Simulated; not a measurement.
## TaP: electric field gradients with PBE

Crystal: TaP.

```
Ta P
1.0
     0.00000    2.78673    2.78673
     2.78673    0.00000    2.78673
     2.78673    2.78673    0.00000
Ta P
1 1
Direct
  0.00000 0.00000 0.00000
  0.75000 0.75000 0.75000
```

The cell was built by a generator and needn't be a form met in nature.

* Program: an electronic-structure code
* Task: electric field gradients
* Functional: PBE
* Potentials or basis: all-electron PAW datasets made for the crystal
* Cutoff: 400 eV (chosen from the basis error)
* k mesh: 8 × 8 × 8
* Occupations: fermi-dirac, width 0.05 eV
* Spin: no spin polarisation

```json
{
  "Pressure": "0.0 GPa",
  "Band gap on the k mesh": "none (metal or under the smearing width)"
}
```

Levels at points of the mesh, in eV from the Fermi level:
| k point | band 13 | band 14 | band 15 | band 16 | band 17 | band 18 | band 19 | band 20 |
| --- | --- | --- | --- | --- | --- | --- | --- | --- |
| (0.00, 0.00, 0.00) | -4.06 | -4.06 | -4.06 | 0.05 | 0.05 | 2.24 | 5.76 | 5.76 |
| (0.00, 0.00, -0.50) | -5.12 | -3.62 | -3.62 | 0.49 | 0.61 | 0.61 | 3.31 | 3.31 |
| (0.00, -0.50, -0.50) | -5.75 | -2.59 | -2.59 | -1.49 | 0.19 | 1.38 | 1.68 | 1.68 |

Wall time 13 s on 1 thread of Arm Neoverse V1 (shared host), peak memory 0.5 GiB.

The run has no spin-orbit coupling, so splittings on Ta are missing.
